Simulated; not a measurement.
All numbers below come from DFT PBE, scalar-relativistic, plane waves, PAW. All cells share a 420 eV cutoff and Γ-centred k meshes spaced at most about 0.3 Å⁻¹ (about 0.25 or finer for metals, 2π included). No spin polarisation.

All energies are static (0 K, no zero-point motion).

Task: Order these relaxed structures of Zr₃ZnN₃ by energy, lowest first, with the energy over the lowest of them.
A.

```cif
data_structure
_symmetry_space_group_name_H-M 'R3m:H'
_symmetry_Int_Tables_number 160
_cell_length_a 3.2301
_cell_length_b 3.2301
_cell_length_c 30.5714
_cell_angle_alpha 90.000
_cell_angle_beta 90.000
_cell_angle_gamma 120.000
_cell_volume 276.24
loop_
_atom_site_label
_atom_site_type_symbol
_atom_site_symmetry_multiplicity
_atom_site_Wyckoff_symbol
_atom_site_fract_x
_atom_site_fract_y
_atom_site_fract_z
_atom_site_occupancy
Zr1 Zr 3 a 0.66667 0.33333 0.08014 1
Zr2 Zr 3 a 0.00000 0.00000 0.25391 1
Zr3 Zr 3 a 0.33333 0.66667 0.16844 1
Zn1 Zn 3 a 0.66667 0.33333 0.33037 1
N1 N 3 a 0.00000 0.00000 0.12388 1
N2 N 3 a 0.33333 0.66667 0.03997 1
N3 N 3 a 0.66667 0.33333 0.21162 1
```

B.

```cif
data_structure
_symmetry_space_group_name_H-M 'P4/mmm'
_symmetry_Int_Tables_number 123
_cell_length_a 3.1990
_cell_length_b 3.1990
_cell_length_c 8.9107
_cell_angle_alpha 90.000
_cell_angle_beta 90.000
_cell_angle_gamma 90.000
_cell_volume 91.19
loop_
_atom_site_label
_atom_site_type_symbol
_atom_site_symmetry_multiplicity
_atom_site_Wyckoff_symbol
_atom_site_fract_x
_atom_site_fract_y
_atom_site_fract_z
_atom_site_occupancy
Zr1 Zr 1 b 0.00000 0.00000 0.50000 1
Zr2 Zr 2 h 0.50000 0.50000 0.77516 1
Zn1 Zn 1 a 0.00000 0.00000 0.00000 1
N1 N 2 g 0.00000 0.00000 0.74709 1
N2 N 1 d 0.50000 0.50000 0.50000 1
```

C.

```cif
data_structure
_symmetry_space_group_name_H-M 'P6_3/m'
_symmetry_Int_Tables_number 176
_cell_length_a 6.9309
_cell_length_b 6.9309
_cell_length_c 4.5235
_cell_angle_alpha 90.000
_cell_angle_beta 90.000
_cell_angle_gamma 120.000
_cell_volume 188.19
loop_
_atom_site_label
_atom_site_type_symbol
_atom_site_symmetry_multiplicity
_atom_site_Wyckoff_symbol
_atom_site_fract_x
_atom_site_fract_y
_atom_site_fract_z
_atom_site_occupancy
Zr1 Zr 6 h 0.08118 0.35509 0.75000 1
Zn1 Zn 2 c 0.66667 0.33333 0.75000 1
N1 N 6 h 0.35462 0.28681 0.75000 1
```

Result: B (0 meV/atom), A (63 meV/atom), C (264 meV/atom). Forms: B P4/mmm; A R3m; C P6_3/m. Counting N atoms around Zn and Zr (those within 1.25 times the shortest such distance or 1.15 times the sum of covalent radii; a plus sign parts nearer from farther groups; the shortest distance is added where it is long for a bond; a slash parts the counts of unlike sites): B has Zr 5/6, Zn 2; A has Zr 3/6, Zn 3 from 2.3 Å; C has Zr 4+1, Zn 3. All come from invented guesses.

A magnetic state wasn't ruled out in cells without spin, among them P4/mmm, R3m. Cells relaxed within their symmetry can be saddle points. Some candidate types were left out of the draw beforehand, so a known form may be missing.
